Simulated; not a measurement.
Level of theory: DFT PBE, scalar-relativistic, plane waves, PAW. All cells share a 420 eV cutoff and Γ-centred k meshes spaced about 0.3 Å⁻¹ or finer (0.25 for metals, 2π included). No spin polarisation.

Structures of Tl3B2As3, relaxed with PBE:

#1.

Space group R-3m:H (No. 166). a = 6.758 Å, b = 6.758 Å, c = 15.216 Å, α = 90.00°, β = 90.00°, γ = 120.00°
```json
{"atom": "Tl", "site": "3b", "symmetry": "-3m", "x": "0.3333", "y": "0.6667", "z": "0.1667"}
{"atom": "Tl", "site": "6c", "symmetry": "3m", "x": "0.3333", "y": "0.6667", "z": "0.5557"}
{"atom": "B", "site": "6c", "symmetry": "3m", "x": "0.3333", "y": "0.6667", "z": "0.9625"}
{"atom": "As", "site": "9e", "symmetry": ".2/m", "x": "0.5000", "y": "0.5000", "z": "0.0000"}
```

#2.

Space group P6mm (No. 183). a = 6.565 Å, b = 6.565 Å, c = 5.904 Å, α = 90.00°, β = 90.00°, γ = 120.00°
```json
{"atom": "Tl", "site": "2b", "symmetry": "3m.", "x": "0.3333", "y": "0.6667", "z": "0.7120"}
{"atom": "Tl", "site": "1a", "symmetry": "6mm", "x": "0.0000", "y": "0.0000", "z": "0.2295"}
{"atom": "B", "site": "2b", "symmetry": "3m.", "x": "0.3333", "y": "0.6667", "z": "0.1372"}
{"atom": "As", "site": "3c", "symmetry": "2mm", "x": "0.5000", "y": "0.0000", "z": "0.2819"}
```

With PBE the energies per atom relative to #1 are: #2 −110 meV.

Question: Does r2SCAN, as single points on these cells at 500 eV, keep the order?

Answer: The order stays #2 < #1.

```tsv
cell	group	coarse PBE screen (meV/atom, to 10)	PBE, fine mesh (meV/atom)	r2SCAN at the PBE cell (meV/atom)	r2SCAN pressure (GPa)	gap PBE (eV)	gap r2SCAN (eV)
#1	R-3m	0	0	0	-1.0	0.00	0.00
#2	P6mm	-120	-110	-95	-1.0	0.00	0.00
```

Energies count from #1, gaps are read on the mesh, and pressure is positive in compression.

Even the lowest cell shown lies +0.48 eV/atom against the elements' standard structures at this level. Spin–orbit coupling, which can matter for Tl, is left out. The zero gap of P6mm may come from the functional, which often closes small gaps, or the cell may be a true semimetal. A magnetic state wasn't ruled out in cells without spin, among them P6mm. With atoms moved at random, #2 (by 213 meV/atom) fell into a lower structure. #1 had no clear such test and can be a saddle point.

Wall time of the runs, where recorded: r2SCAN single point (2 runs, 8 atoms), 40 to 67 s each on one thread; PBE cell relaxation (2 runs, 8 atoms), 2.1 to 4.4 min each on one thread; PBE phonon run, 5.7 min on 3 threads. They ran on Intel Xeon Platinum 8259CL (Skylake/Cascade Lake). Launch command of the longest: `dft run input.yaml --threads 3 --pin off --max-ram 7680MiB --backend cpu --events-out ev --progress --plain --runs-dir out`. This isn't a like-for-like benchmark. The hosts were shared with other jobs. The program was a development build.
